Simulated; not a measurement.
**Straining LiNbO3 (R3c): density functionals against G0W0**

Wanted: gap changes of LiNbO3 (R3c) under several strains (per length; ions relaxed at each).

Main program and level: unnamed code; a semilocal functional, HSE06 and G0W0, plane waves, PAW.

Most raw output is cut from this account.

## 1. Set-up

The structure is trigonal, space group R3c (No. 161). The conventional cell has a = 5.152 Å, b = 5.152 Å, c = 13.869 Å, α = 90.00°, β = 90.00°, γ = 120.00°. Nearest to Li lie 6 O at 2.05 to 2.25 Å. Nb has 6 O at 1.88 to 2.14 Å nearest. O has 2 Nb at 1.88 to 2.14 Å and 2 Li at 2.05 to 2.25 Å nearest. Farther neighbours and most contacts between anions are not listed.

As a file:

```cif
data_structure
_symmetry_space_group_name_H-M 'R3c:H'
_symmetry_Int_Tables_number 161
_cell_length_a 5.1516
_cell_length_b 5.1516
_cell_length_c 13.8690
_cell_angle_alpha 90.000
_cell_angle_beta 90.000
_cell_angle_gamma 120.000
_cell_volume 318.76
loop_
_atom_site_label
_atom_site_type_symbol
_atom_site_symmetry_multiplicity
_atom_site_Wyckoff_symbol
_atom_site_fract_x
_atom_site_fract_y
_atom_site_fract_z
_atom_site_occupancy
Li1 Li 6 a 0.66667 0.33333 0.05181 1
Nb1 Nb 6 a 0.66667 0.33333 0.33308 1
O1 O 18 b 0.01014 0.37706 0.26999 1
```

The cell is from the Crystallography Open Database; the positions were relaxed with PBE.

## 2. Unstrained: PBE

This step: DFT, PBE, plane waves, PAW; PAW set soft_1.

input.yaml reads:

```yaml
crystal:
  lattice:
    - [2.5758, 1.4871388234, 4.623]
    - [-2.5758, 1.4871388234, 4.623]
    - [0.0, -2.9742776468, 4.623]
  atoms:
    - { symbol: Li, position: [0.2815218495, 0.2815218495, 0.2815218495] }
    - { symbol: Li, position: [0.7815218495, 0.7815218495, 0.7815218495] }
    - { symbol: Nb, position: [0.0002564619, 0.0002564619, 0.0002564619] }
    - { symbol: Nb, position: [0.5002564619, 0.5002564619, 0.5002564619] }
    - { symbol: O, position: [0.1070685717, 0.3630963707, 0.7198717462] }
    - { symbol: O, position: [0.7198717462, 0.1070685717, 0.3630963707] }
    - { symbol: O, position: [0.3630963707, 0.7198717462, 0.1070685717] }
    - { symbol: O, position: [0.2198717462, 0.8630963707, 0.6070685717] }
    - { symbol: O, position: [0.8630963707, 0.6070685717, 0.2198717462] }
    - { symbol: O, position: [0.6070685717, 0.2198717462, 0.8630963707] }
kpoints:
  mp_grid: { grid: [6, 6, 6] }
  band_path:
    path:
      - [0.0, 0.0, 0.0]
      - [-0.5, -0.5, -0.5]
      - [-0.5, -0.23565315, -0.76434685]
      - [-0.23565315, 0.23565315, -0.5]
      - [0.0, 0.0, -0.5]
      - [0.0, 0.36782657, -0.36782657]
      - [-0.36782657, 0.0, -0.63217343]
      - [-0.5, 0.0, -0.5]
      - [-0.15, -0.15, -0.15]
      - [-0.381043913, 0.0, -0.618956087]
    npoints: 1
hamiltonian:
  xc: pbe
  pseudopotentials: { kind: paw, paw: { folder: soft_1 } }
scf:
  occupations: { method: fermi_dirac, width: 0.02 }
  n_extra_bands: 7
output:
  eigenvalues: true
```

Run with:

```bash
$ dft run input.yaml --threads 4 --pin off --max-ram 138240MiB --backend cuda --events-out ev --progress --plain --runs-dir out --devices 1 --max-vram 26GiB
```

Elapsed: 11 s, on 1 × NVIDIA H100 80GB HBM3 (shared by 3 runs) with 4 threads of AMD EPYC 7R13 (Zen 3), shared host; peak memory 0.91 GiB; 4.5 s of CPU time.

This step gave:

```yaml
gap: 3.555 eV
valence_top_at: k = (-0.150, -0.150, -0.150)
conduction_bottom_at: k = (-0.381, 0.000, -0.619)
least_direct_gap: 3.630 eV
```

The gap is indirect, with the least direct gap 0.07 eV higher.

## 3. Unstrained: G0W0

G0W0 replaces the xc potential by the self-energy, built once from these orbitals. Only a window of levels is corrected, while the sums run over the empty bands that the input names. This step takes PAW set soft_1 files.

This step: G0W0 on PBE, plane waves, PAW; PAW set soft_1.

input.yaml, the sections that differ from step 2:

```yaml
kpoints:
  mp_grid: { grid: [4, 4, 4] }
scf:
  occupations: { method: fixed }
gw:
  n_empty_bands: 399
  ecut_chi: 140
  qp_bands: [v3, c3]
  qp_kpoints: band_edges
  screening: { model: contour_deformation }
# crystal, hamiltonian: as in step 2
# output: removed
```

Wall time 30 s (1 × NVIDIA H100 80GB HBM3 (shared by 3 runs) with 4 threads); peak memory 1.7 GiB; 30 s of CPU time.

Numbers from this step:

| Item | Value |
| --- | --- |
| bands summed | 433 |
| RPA ε∞ on this mesh (eigenvalues) | 4.956, 5.190, 5.190 |
| plane waves in the screening matrix | 399 |
| q-points in the mesh | 64 |
| G0W0 gap on the mesh | 5.107 eV |
| k of the valence top | 0, 0, 0 |
| k of the conduction bottom | 0, 0.25, -0.5 |
| starting gap on the mesh | 3.592 eV |
| Z at the valence top | 0.7306 |
| Z at the conduction bottom | 0.7744 |
| least direct G0W0 gap on the computed points | 5.149 eV |

The gap on the mesh goes from 3.59 eV to 5.11 eV, a correction of +1.51 eV. Between the two edge states, bare exchange in place of the xc potential would open the gap by 11.04 eV, and correlation takes back 9.53 eV. The start differs from the 3.56 eV found before because this mesh misses an edge.

## 4. Unstrained: HSE06

The screened hybrid is the usual rung above semilocal functionals: a quarter of exact exchange, cut off beyond a few ångström.

This step: DFT, HSE06, plane waves, PAW; PAW set soft_1.

input.yaml: that of step 3 with these lines changed.

```diff
@@ -18,4 +18,17 @@
   mp_grid: { grid: [4, 4, 4] }
+  band_path:
+    path:
+      - [0.0, 0.0, 0.0]
+      - [-0.5, -0.5, -0.5]
+      - [-0.5, -0.23565315, -0.76434685]
+      - [-0.23565315, 0.23565315, -0.5]
+      - [0.0, 0.0, -0.5]
+      - [0.0, 0.36782657, -0.36782657]
+      - [-0.36782657, 0.0, -0.63217343]
+      - [-0.5, 0.0, -0.5]
+      - [-0.15, -0.15, -0.15]
+      - [-0.381043913, 0.0, -0.618956087]
+    npoints: 1
 hamiltonian:
-  xc: pbe
+  xc: hse06
   pseudopotentials: { kind: paw, paw: { folder: soft_1 } }
@@ -23,7 +36,8 @@
   occupations: { method: fixed }
-gw:
-  n_empty_bands: 399
-  ecut_chi: 140
-  qp_bands: [v3, c3]
-  qp_kpoints: band_edges
-  screening: { model: contour_deformation }
+  n_extra_bands: 7
+output:
+  eigenvalues: true
+  write_density: true
+  write_potential: true
+  elf: true
+  volumetric_format: npy
```

The job ended after 36 s (1 × NVIDIA H100 80GB HBM3 (shared by 3 runs) with 4 threads; peak memory 1.5 GiB; 50 s of CPU time).

Numbers from this step:

* gap: 4.996 eV
* valence top at: k = (-0.150, -0.150, -0.150)
* conduction bottom at: k = (-0.381, 0.000, -0.619)
* least direct gap: 5.073 eV
* exact-exchange fraction: 0.25

The gap stands +1.44 eV against PBE.

## 5. Hydrostatic +2.0 %: PBE

This step: DFT, PBE, plane waves, PAW; PAW set soft_1.

The cell differs from the one that the last finished run ended in (a 5.497 → 5.607 Å, b 5.497 → 5.607 Å, c 5.497 → 5.607 Å).

input.yaml reads:

```yaml
crystal:
  lattice:
    - [2.627316, 1.5168815999, 4.71546]
    - [-2.627316, 1.5168815999, 4.71546]
    - [0.0, -3.0337631997, 4.71546]
  atoms:
    - { symbol: Li, position: [0.2824797521, 0.2824797521, 0.2824797521] }
    - { symbol: Li, position: [0.7824797521, 0.7824797521, 0.7824797521] }
    - { symbol: Nb, position: [0.000863744, 0.000863744, 0.000863744] }
    - { symbol: Nb, position: [0.500863744, 0.500863744, 0.500863744] }
    - { symbol: O, position: [0.1159632512, 0.3502644331, 0.7222438196] }
    - { symbol: O, position: [0.7222438196, 0.1159632512, 0.3502644331] }
    - { symbol: O, position: [0.3502644331, 0.7222438196, 0.1159632512] }
    - { symbol: O, position: [0.2222438196, 0.8502644331, 0.6159632512] }
    - { symbol: O, position: [0.8502644331, 0.6159632512, 0.2222438196] }
    - { symbol: O, position: [0.6159632512, 0.2222438196, 0.8502644331] }
kpoints:
  mp_grid: { grid: [6, 6, 6] }
  band_path:
    path:
      - [0.0, 0.0, 0.0]
      - [-0.5, -0.5, -0.5]
      - [-0.5, -0.23565315, -0.76434685]
      - [-0.23565315, 0.23565315, -0.5]
      - [0.0, 0.0, -0.5]
      - [0.0, 0.36782657, -0.36782657]
      - [-0.36782657, 0.0, -0.63217343]
      - [-0.5, 0.0, -0.5]
      - [-0.15, -0.15, -0.15]
      - [-0.381043913, 0.0, -0.618956087]
    npoints: 1
hamiltonian:
  xc: pbe
  pseudopotentials: { kind: paw, paw: { folder: soft_1 } }
scf:
  occupations: { method: fermi_dirac, width: 0.02 }
  n_extra_bands: 7
output:
  eigenvalues: true
```

The job ended after 12 s (1 × NVIDIA H100 80GB HBM3 (shared by 3 runs) with 4 threads; peak memory 0.91 GiB).

This step gave:

```yaml
gap: 3.532 eV
valence_top_at: Γ
conduction_bottom_at: k = (-0.381, 0.000, -0.619)
least_direct_gap: 3.570 eV
```

The gap is indirect, with the least direct gap 0.04 eV higher.

## 6. Hydrostatic +2.0 %: G0W0

This step: G0W0 on PBE, plane waves, PAW; PAW set soft_1.

input.yaml, the sections that differ from step 5:

```yaml
kpoints:
  mp_grid: { grid: [4, 4, 4] }
scf:
  occupations: { method: fixed }
gw:
  n_empty_bands: 399
  ecut_chi: 140
  qp_bands: [v3, c3]
  qp_kpoints: band_edges
  screening: { model: contour_deformation }
# crystal, hamiltonian: as in step 5
# output: removed
```

Wall time 30 s (1 × NVIDIA H100 80GB HBM3 (shared by 3 runs) with 4 threads); peak memory 1.7 GiB.

This step gave:

```yaml
bands_summed: 433
rpa_eps_infinity_on_this_mesh_eigenvalues: 4.676, 5.020, 5.020
plane_waves_in_the_screening_matrix: 417
g0w0_gap_on_the_mesh: 5.096 eV
k_of_the_valence_top: 0, 0, 0
k_of_the_conduction_bottom: 0, 0.25, -0.5
starting_gap_on_the_mesh: 3.550 eV
least_direct_g0w0_gap_on_the_computed_points: 5.119 eV
```

The gap on the mesh goes from 3.55 eV to 5.10 eV, a correction of +1.55 eV. Between the two edge states, bare exchange in place of the xc potential would open the gap by 11.01 eV, and correlation takes back 9.46 eV.

## 7. Hydrostatic +2.0 %: HSE06

This step: DFT, HSE06, plane waves, PAW; PAW set soft_1.

input.yaml: that of step 6 with these lines changed.

```diff
@@ -18,4 +18,17 @@
   mp_grid: { grid: [4, 4, 4] }
+  band_path:
+    path:
+      - [0.0, 0.0, 0.0]
+      - [-0.5, -0.5, -0.5]
+      - [-0.5, -0.23565315, -0.76434685]
+      - [-0.23565315, 0.23565315, -0.5]
+      - [0.0, 0.0, -0.5]
+      - [0.0, 0.36782657, -0.36782657]
+      - [-0.36782657, 0.0, -0.63217343]
+      - [-0.5, 0.0, -0.5]
+      - [-0.15, -0.15, -0.15]
+      - [-0.381043913, 0.0, -0.618956087]
+    npoints: 1
 hamiltonian:
-  xc: pbe
+  xc: hse06
   pseudopotentials: { kind: paw, paw: { folder: soft_1 } }
@@ -23,7 +36,4 @@
   occupations: { method: fixed }
-gw:
-  n_empty_bands: 399
-  ecut_chi: 140
-  qp_bands: [v3, c3]
-  qp_kpoints: band_edges
-  screening: { model: contour_deformation }
+  n_extra_bands: 7
+output:
+  eigenvalues: true
```

Elapsed: 35 s, on 1 × NVIDIA H100 80GB HBM3 (shared by 3 runs) with 4 threads; peak memory 1.4 GiB; 57 s of CPU time.

This step gave:

- gap: 4.958 eV
- valence top at: Γ
- conduction bottom at: k = (-0.381, 0.000, -0.619)
- least direct gap: 4.998 eV

The gap stands +1.43 eV against PBE.

## 8. Hydrostatic +2.0 %: PBE

This step: DFT, PBE, plane waves, PAW; PAW set soft_1.

input.yaml: that of step 7 with these lines changed.

```diff
@@ -17,3 +17,3 @@
 kpoints:
-  mp_grid: { grid: [4, 4, 4] }
+  mp_grid: { grid: [6, 6, 6] }
   band_path:
@@ -32,6 +32,6 @@
 hamiltonian:
-  xc: hse06
+  xc: pbe
   pseudopotentials: { kind: paw, paw: { folder: soft_1 } }
 scf:
-  occupations: { method: fixed }
+  occupations: { method: fermi_dirac, width: 0.02 }
   n_extra_bands: 7
```

Wall time 11 s (1 × NVIDIA H100 80GB HBM3 (shared by 3 runs) with 4 threads); peak memory 0.91 GiB; 4.2 s of CPU time.

This step gave:

```yaml
gap: 3.532 eV
valence_top_at: Γ
conduction_bottom_at: k = (-0.381, 0.000, -0.619)
least_direct_gap: 3.570 eV
```

The gap is 3.532 eV, as in the run before at this level.

## 9. Hydrostatic +2.0 %: G0W0

This step: G0W0 on PBE, plane waves, PAW; PAW set soft_1.

input.yaml, the sections that differ from step 8:

```yaml
kpoints:
  mp_grid: { grid: [4, 4, 4] }
scf:
  occupations: { method: fixed }
gw:
  n_empty_bands: 399
  ecut_chi: 140
  qp_bands: [v3, c3]
  qp_kpoints: band_edges
  screening: { model: contour_deformation }
# crystal, hamiltonian: as in step 8
# output: removed
```

Run time: 24 s. Hardware: 1 × NVIDIA H100 80GB HBM3 (shared by 3 runs) with 4 threads; peak memory 1.7 GiB.

(Unchanged from step 6.)

Against the run with 4×4×4 mesh, 399 empty bands, screening to 140 eV, PAW set soft_1 files, the gap moves by +0.000 eV.

## 10. Hydrostatic +2.0 %: HSE06

This step: DFT, HSE06, plane waves, PAW; PAW set soft_1.

input.yaml: that of step 9 with these lines changed.

```diff
@@ -18,4 +18,17 @@
   mp_grid: { grid: [4, 4, 4] }
+  band_path:
+    path:
+      - [0.0, 0.0, 0.0]
+      - [-0.5, -0.5, -0.5]
+      - [-0.5, -0.23565315, -0.76434685]
+      - [-0.23565315, 0.23565315, -0.5]
+      - [0.0, 0.0, -0.5]
+      - [0.0, 0.36782657, -0.36782657]
+      - [-0.36782657, 0.0, -0.63217343]
+      - [-0.5, 0.0, -0.5]
+      - [-0.15, -0.15, -0.15]
+      - [-0.381043913, 0.0, -0.618956087]
+    npoints: 1
 hamiltonian:
-  xc: pbe
+  xc: hse06
   pseudopotentials: { kind: paw, paw: { folder: soft_1 } }
@@ -23,7 +36,4 @@
   occupations: { method: fixed }
-gw:
-  n_empty_bands: 399
-  ecut_chi: 140
-  qp_bands: [v3, c3]
-  qp_kpoints: band_edges
-  screening: { model: contour_deformation }
+  n_extra_bands: 7
+output:
+  eigenvalues: true
```

The job ended after 24 s (1 × NVIDIA H100 80GB HBM3 (shared by 3 runs) with 4 threads; peak memory 1.4 GiB; 57 s of CPU time).

Numbers from this step:

```yaml
gap: 4.958 eV
valence_top_at: Γ
conduction_bottom_at: k = (-0.381, 0.000, -0.619)
least_direct_gap: 4.998 eV
```

The gap stands +1.43 eV against PBE.

## 11. Uniaxial along z -2.0 %: PBE

This step: DFT, PBE, plane waves, PAW; PAW set soft_1.

The cell differs from the one that the last finished run ended in (a 5.607 → 5.420 Å, b 5.607 → 5.420 Å, c 5.607 → 5.420 Å, α 55.9 → 56.8°, β 55.9 → 56.8°, γ 55.9 → 56.8°).

input.yaml reads:

```yaml
crystal:
  lattice:
    - [2.5758, 1.4871388234, 4.53054]
    - [-2.5758, 1.4871388234, 4.53054]
    - [0.0, -2.9742776468, 4.53054]
  atoms:
    - { symbol: Li, position: [0.2808118129, 0.2808118129, 0.2808118129] }
    - { symbol: Li, position: [0.7808118129, 0.7808118129, 0.7808118129] }
    - { symbol: Nb, position: [0.0003235512, 0.0003235512, 0.0003235512] }
    - { symbol: Nb, position: [0.5003235512, 0.5003235512, 0.5003235512] }
    - { symbol: O, position: [0.1057607356, 0.3660144001, 0.7189045002] }
    - { symbol: O, position: [0.7189045002, 0.1057607356, 0.3660144001] }
    - { symbol: O, position: [0.3660144001, 0.7189045002, 0.1057607356] }
    - { symbol: O, position: [0.2189045002, 0.8660144001, 0.6057607356] }
    - { symbol: O, position: [0.8660144001, 0.6057607356, 0.2189045002] }
    - { symbol: O, position: [0.6057607356, 0.2189045002, 0.8660144001] }
kpoints:
  mp_grid: { grid: [6, 6, 6] }
  band_path:
    path:
      - [0.0, 0.0, 0.0]
      - [-0.5, -0.5, -0.5]
      - [-0.5, -0.23565315, -0.76434685]
      - [-0.23565315, 0.23565315, -0.5]
      - [0.0, 0.0, -0.5]
      - [0.0, 0.36782657, -0.36782657]
      - [-0.36782657, 0.0, -0.63217343]
      - [-0.5, 0.0, -0.5]
      - [-0.15, -0.15, -0.15]
      - [-0.381043913, 0.0, -0.618956087]
    npoints: 1
hamiltonian:
  xc: pbe
  pseudopotentials: { kind: paw, paw: { folder: soft_1 } }
scf:
  occupations: { method: fermi_dirac, width: 0.02 }
  n_extra_bands: 7
output:
  eigenvalues: true
```

The job ended after 5.7 s (1 × NVIDIA H100 80GB HBM3 (shared by 3 runs) with 4 threads; peak memory 0.91 GiB; 4.7 s of CPU time).

Numbers from this step:

* gap: 3.572 eV
* valence top at: k = (0.167, 0.167, 0.167)
* conduction bottom at: k = (-0.381, 0.000, -0.619)
* least direct gap: 3.676 eV

The gap is indirect, with the least direct gap 0.10 eV higher.

## 12. Uniaxial along z -2.0 %: G0W0

This step: G0W0 on PBE, plane waves, PAW; PAW set soft_1.

input.yaml, the sections that differ from step 11:

```yaml
kpoints:
  mp_grid: { grid: [4, 4, 4] }
scf:
  occupations: { method: fixed }
gw:
  n_empty_bands: 399
  ecut_chi: 140
  qp_bands: [v3, c3]
  qp_kpoints: band_edges
  screening: { model: contour_deformation }
# crystal, hamiltonian: as in step 11
# output: removed
```

Wall time 29 s (1 × NVIDIA H100 80GB HBM3 (shared by 3 runs) with 4 threads); peak memory 1.6 GiB; 51 s of CPU time.

Numbers from this step:

- bands summed: 433
- RPA ε∞ on this mesh (eigenvalues): 5.024, 5.293, 5.293
- plane waves in the screening matrix: 393
- G0W0 gap on the mesh: 5.117 eV
- k of the valence top: 0.25, 0.25, 0.25
- k of the conduction bottom: 0, 0.25, -0.5
- starting gap on the mesh: 3.619 eV
- least direct G0W0 gap on the computed points: 5.184 eV

The gap on the mesh goes from 3.62 eV to 5.12 eV, a correction of +1.50 eV. Between the two edge states, bare exchange in place of the xc potential would open the gap by 11.05 eV, and correlation takes back 9.55 eV. The start differs from the 3.57 eV found before because this mesh misses an edge.

## 13. Uniaxial along z -2.0 %: HSE06

This step: DFT, HSE06, plane waves, PAW; PAW set soft_1.

input.yaml: that of step 12 with these lines changed.

```diff
@@ -18,4 +18,17 @@
   mp_grid: { grid: [4, 4, 4] }
+  band_path:
+    path:
+      - [0.0, 0.0, 0.0]
+      - [-0.5, -0.5, -0.5]
+      - [-0.5, -0.23565315, -0.76434685]
+      - [-0.23565315, 0.23565315, -0.5]
+      - [0.0, 0.0, -0.5]
+      - [0.0, 0.36782657, -0.36782657]
+      - [-0.36782657, 0.0, -0.63217343]
+      - [-0.5, 0.0, -0.5]
+      - [-0.15, -0.15, -0.15]
+      - [-0.381043913, 0.0, -0.618956087]
+    npoints: 1
 hamiltonian:
-  xc: pbe
+  xc: hse06
   pseudopotentials: { kind: paw, paw: { folder: soft_1 } }
@@ -23,7 +36,4 @@
   occupations: { method: fixed }
-gw:
-  n_empty_bands: 399
-  ecut_chi: 140
-  qp_bands: [v3, c3]
-  qp_kpoints: band_edges
-  screening: { model: contour_deformation }
+  n_extra_bands: 7
+output:
+  eigenvalues: true
```

It took 23 s on 1 × NVIDIA H100 80GB HBM3 (shared by 3 runs) with 4 threads; peak memory 1.5 GiB; 60 s of CPU time.

This step gave:

* gap: 5.018 eV
* valence top at: k = (-0.150, -0.150, -0.150)
* conduction bottom at: k = (-0.381, 0.000, -0.619)
* least direct gap: 5.125 eV

The gap stands +1.45 eV against PBE.

(Part 1 of 2 ends here.)

[Paths, hosts, dates, memory and timing lines, banners, echoed tables and standing remarks are left out of the program output.]

[Logs are printed without paths, hosts, clocks, repeated set-up lines and the standing remarks that a program may print on its own settings, such as how far it seeks lower states.]

[Runs of the session that timed out or met a known fault of the program may be left out.]

[Cells called generated may have been cut or substituted from an entry of the Crystallography Open Database or the Materials Project.]

[Hosts, paths, dates, database ids (printed as entryN), source tags and the programs' standing remarks are cut or masked in the printed files.]
